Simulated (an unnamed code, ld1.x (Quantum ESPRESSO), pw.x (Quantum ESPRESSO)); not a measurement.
# Equation-of-state test of one PAW potential (carbon (C))

C (Z = 6), PAW, made with ld1.x (Quantum ESPRESSO) 7.5 (PBE, scalar-relativistic). Core [He], reference 2s2 2p2. Waves: 2s (bound): rcut 0.80, rcutus 0.95 bohr; 2s channel at 0.85 Ry: rcut 0.80, rcutus 0.95 bohr; 2p (bound): rcut 1.70, rcutus 2.15 bohr; 2p channel at 1.6 Ry: rcut 1.70, rcutus 2.15 bohr; 3d channel at 0.2 Ry: rcut 1.50, rcutus 1.95 bohr. Local part: all-electron potential smoothed inside 1.55 bohr (lloc = -1). Core correction: none. Augmentation charge: BESSEL, radius 0.90 bohr.

Atomic tests: cutoffs needed: 35 Ry and 45 Ry (the cutoffs (Ry, on a coarse ladder) from which the occupation-weighted sum of valence levels, in a spherical-Bessel basis at the reference potential, stays within 10 and 1 mRy of its value at 400 Ry); ghost test: no extra level below or beside the all-electron valence levels (s, p, d, f tested) (spherical-Bessel basis up to 400 Ry, 20 bohr box); configuration tests: test run stopped at test 2 of 7 (negative rho).

Crystal test: bcc C in pw.x 7.5, no spin, 18³ k-points, Fermi–Dirac smearing 0.01 Ry, cutoffs 55/440 Ry. The reference is all-electron LAPW (unnamed code) with the same functional, mesh and smearing; V0 and B0 come from Birch–Murnaghan fits to the pressures at five volumes. Errors are pseudo minus all-electron; Δ is the rms difference of the E(V) curves that follow from these fits, minima aligned, over ±6 % about the mean V0. Mesh and smearing are coarse, so the numbers serve the comparison and aren't converged zero-temperature values; the lattice is a test structure that the element need not adopt.

```json
{"V (Å³/atom)": "6.226", "P all-electron (GPa)": "15.56", "P pseudo (GPa)": "-16.55"}
{"V (Å³/atom)": "6.390", "P all-electron (GPa)": "9.46", "P pseudo (GPa)": "-20.02"}
{"V (Å³/atom)": "6.554", "P all-electron (GPa)": "4.10", "P pseudo (GPa)": "-22.93"}
{"V (Å³/atom)": "6.718", "P all-electron (GPa)": "-0.60", "P pseudo (GPa)": "-25.37"}
{"V (Å³/atom)": "6.882", "P all-electron (GPa)": "-4.71", "P pseudo (GPa)": "-26.86"}
```

All-electron: a0 = 2.375 Å (V0 = 6.70 Å³/atom), B0 = 182.8 GPa.

Pseudopotential: mean pressure error (GPa): -27.11. The pressure does not cross zero within the volumes sampled, so no fit is given. The largest radius (2.15 bohr) exceeds half the bond length (1.93 bohr), so the spheres overlap, which is one possible source of error among others. This is a poor potential for the solid. Atomic configuration tests: test run stopped at test 2 of 7 (negative rho).

Problem. At the middle volume, how do free energy and pressure move when the wave cutoff is lowered (ecutrho held at 440 Ry)?

Solution.

```csv
cutoff (Ry),shift of F (meV/atom),shift of P (GPa)
25,+150.8,-2.73
33,+69.3,+11.44
44,+52.3,+9.01
```

The run at the middle volume (195 k-points, 10 iterations) took about 8.8 s on one core of a shared host (Neoverse-V2, 96 threads, 742 GiB, load 66).
